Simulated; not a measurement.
One element of this relaxed crystal is hidden as X:

```
cell (Å)
  2.944 0.000 0.000
  0.000 2.944 0.000
  0.000 0.000 3.492
  Mn 0.0000 0.0000 0.0000
  X 0.5000 0.5000 0.5000
```

All-electron LAPW under PBE, scalar-relativistic and spin-polarised, finds it within 0.01 GPa of zero pressure, with a formation energy of -0.34 eV/atom from the elements, no gap, a moment of 4.4 μB a cell. The structure needn't be the ground state.

Question: Which element is X?

Answer: Pt, which makes the crystal MnPt. This is the case that was computed; others weren't tested.

Cost: of two timed runs behind this, the shorter took 14 s of wall time and the longer 2 min, on one thread of Intel Xeon 6975P-C (Granite Rapids). Shared hosts; development build.
